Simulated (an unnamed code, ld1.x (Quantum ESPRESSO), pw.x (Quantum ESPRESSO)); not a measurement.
From atom to crystal: TM potential for niobium (Nb)

- Element: Nb
- Generator: ld1.x (Quantum ESPRESSO) 7.5
- Type: norm-conserving Troullier–Martins (Kleinman–Bylander form)
- Functional: LDA (PW92)
- Relativity: scalar-relativistic
- Frozen core: [Kr]
- Valence charge: 5
- Reference configuration: 4d4 5s1 5p0
- Partial waves: 5p (bound, empty): rc 4.10 bohr; 4d (bound): rc 1.80 bohr; 5s (bound): rc 2.50 bohr
- Local potential: the s channel
- Core correction: Bessel-smoothed model core inside 1.45 bohr

Crystal test: fcc Nb in pw.x 7.5, no spin, 14³ k-points, Fermi–Dirac smearing 0.01 Ry, cutoffs 55/220 Ry. The reference is all-electron LAPW (unnamed code) with the same functional, mesh and smearing; V0 and B0 come from Birch–Murnaghan fits to the pressures at five volumes. Errors are pseudo minus all-electron; Δ is the rms difference of the E(V) curves that follow from these fits, minima aligned, over ±6 % about the mean V0. Mesh and smearing are coarse, so the numbers serve the comparison and aren't converged zero-temperature values; the lattice is a test structure that the element need not adopt.

| V (Å³/atom) | P all-electron (GPa) | P pseudo (GPa) |
| --- | --- | --- |
| 16.812 | 10.89 | 20.10 |
| 17.255 | 5.41 | 13.72 |
| 17.697 | 0.54 | 8.05 |
| 18.139 | -3.80 | 3.00 |
| 18.582 | -7.66 | -1.49 |

All-electron: a0 = 4.141 Å (V0 = 17.75 Å³/atom), B0 = 181.7 GPa.

Pseudopotential: mean pressure error (GPa): +7.60; a0 (Å): 4.193; a0 error (%): +1.26; B0 error (%): +1.1; Δ (meV/atom): 27.3. The largest radius (4.10 bohr) exceeds half the bond length (2.76 bohr), so the spheres overlap, which is one possible source of error among others. This is a poor potential for the solid.

Task: At the middle volume, how do free energy and pressure move when the wave cutoff is lowered (ecutrho kept at four times it)?

Result:

| cutoff (Ry) | shift of F (meV/atom) | shift of P (GPa) |
| --- | --- | --- |
| 25 | +1037.6 | -32.50 |
| 33 | +175.2 | -8.30 |
| 44 | +6.4 | -0.60 |

Input at the middle volume:

```
&control
  calculation='scf', prefix='x', pseudo_dir='./', outdir='./tmp', tstress=.true., disk_io='none'
/
&system
  ibrav=0, nat=1, ntyp=1, ecutwfc=55, ecutrho=220, nbnd=9,
  occupations='smearing', smearing='fd', degauss=0.01
/
&electrons
  conv_thr=1e-09, mixing_beta=0.4, electron_maxstep=70
/
ATOMIC_SPECIES
Nb 1.0 Nb.UPF
CELL_PARAMETERS angstrom
  0.00000000 2.06834613 2.06834613
  2.06834613 0.00000000 2.06834613
  2.06834613 2.06834613 0.00000000
ATOMIC_POSITIONS crystal
Nb 0.0000 0.0000 0.0000
K_POINTS automatic
14 14 14 0 0 0
```

```bash
pw.x < Nb.scf.in > Nb.scf.out
```

Lines of the output:

```
Message from routine setup:
     using ibrav=0 with symmetry is DISCOURAGED, use correct ibrav instead
     lattice parameter (alat)  =       5.5276  a.u.
     unit-cell volume          =     119.4253 (a.u.)^3
     number of electrons       =         5.00
     number of Kohn-Sham states=            9
     kinetic-energy cutoff     =      55.0000  Ry
     charge density cutoff     =     220.0000  Ry
     scf convergence threshold =      1.0E-09
     Exchange-correlation= PW
     number of k points=   104  Fermi-Dirac smearing, width (Ry)=  0.0100
     iteration #  1     ecut=    55.00 Ry     beta= 0.40
     total energy              =     -27.85201180 Ry
     estimated scf accuracy    <       0.07511698 Ry
     iteration #  2     ecut=    55.00 Ry     beta= 0.40
     total energy              =     -27.84950131 Ry
     estimated scf accuracy    <       0.01165057 Ry
     iteration #  3     ecut=    55.00 Ry     beta= 0.40
     total energy              =     -27.85174791 Ry
     estimated scf accuracy    <       0.00007943 Ry
     iteration #  4     ecut=    55.00 Ry     beta= 0.40
     c_bands:  1 eigenvalues not converged
     total energy              =     -27.85176070 Ry
     estimated scf accuracy    <       0.00002878 Ry
     iteration #  5     ecut=    55.00 Ry     beta= 0.40
     total energy              =     -27.85176587 Ry
     estimated scf accuracy    <       0.00000025 Ry
     iteration #  6     ecut=    55.00 Ry     beta= 0.40
     total energy              =     -27.85176586 Ry
     estimated scf accuracy    <       0.00000010 Ry
     iteration #  7     ecut=    55.00 Ry     beta= 0.40
     the Fermi energy is    11.4725 ev
!    total energy              =     -27.85176587 Ry
     estimated scf accuracy    <          3.5E-10 Ry
     smearing contrib. (-TS)   =      -0.00667165 Ry
     The total energy is F=E-TS. E is the sum of the following terms:
     one-electron contribution =       8.53790630 Ry
     hartree contribution      =       0.14866663 Ry
     xc contribution           =     -21.86895855 Ry
     ewald contribution        =     -14.66270860 Ry
     convergence has been achieved in   7 iterations
          total   stress  (Ry/bohr**3)                   (kbar)     P=       80.48
     Message from routine punch:
     Nothing written, as per user request (disk_io='none')
```

The run at the middle volume (104 k-points, 7 iterations) took about 9.4 s on one core of a shared host (Neoverse-V1, 32 threads, 247 GiB, load 18).
